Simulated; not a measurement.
Method: DFT PBE, scalar-relativistic, plane waves, PAW. All cells share a 420 eV cutoff and Γ-centred k meshes spaced at most about 0.3 Å⁻¹ (about 0.25 or finer for metals, 2π included). No spin polarisation.

The zero of energy is the elements' standard structures at the same level (O₂ as a molecule); no fitted shifts are applied.

These are static total energies at zero pressure. Larger cells and other orderings weren't all tried, so the list isn't exhaustive. Spin–orbit coupling, which can matter for Bi and Sb, is left out.

A search for BiSb3O gave 5 distinct relaxed structures. Coordination counts Bi or Sb atoms around O (for each partner element, those within 1.25 times its shortest distance or 1.15 times the sum of covalent radii, where it is the nearest in units of that sum or under 1.3; a plus sign parts groups by distance over the sum of covalent radii). Cells relaxed within their symmetry can be saddle points.

Task: What is the best candidate for BiSb3O?

Result: The one with space group I-4m2 (No. 119), reached from: random cell. It has a = 6.321 Å, c = 7.114 Å, 28.4 Å³/atom, no gap on the mesh. Sb on a site of symmetry 2mm is surrounded by 1 O at 1.95 Å, 2 Bi at 3.17 Å and 3 Sb at 3.17–3.21 Å; Sb on a site of symmetry -4m2 has 4 Sb at 3.17 Å, 2 Bi at 3.56 Å and 4 O at 3.63 Å; Bi has 4 Sb at 3.17 Å, 2 Sb at 3.56 Å and 4 O at 3.63 Å; around O lie 2 Sb at 1.95 Å, 4 Bi at 3.63 Å and 4 Sb at 3.63 Å. Its energy over the elements is −0.12 eV/atom. Whether it is stable depends on the other phases of the system, which aren't compared here. An observed structure of this formula, if there is one, may be missing.

```xyz
5
Lattice="-3.1605 3.1605 3.5570 3.1605 -3.1605 3.5570 3.1605 3.1605 -3.5570" Properties=species:S:1:pos:R:3 pbc="T T T"
Sb    0.0000    3.1605    0.1752
Sb    0.0000    3.1605    3.3819
Sb    0.0000    0.0000    3.5570
Bi    0.0000    0.0000    0.0000
O     3.1605    0.0000    1.7785
```

Task: How much higher is the P6/mmm structure with 30.8 Å³/atom and coordination O 2 (reached from: random cell)?

Result: 0.39 eV/atom. It has no gap on its mesh.

Task: How much higher is the R3m structure with 25.4 Å³/atom and coordination O 3+3 (reached from: AgNO3 type (R3m))?

Result: 96 meV/atom. It has no gap on its mesh.
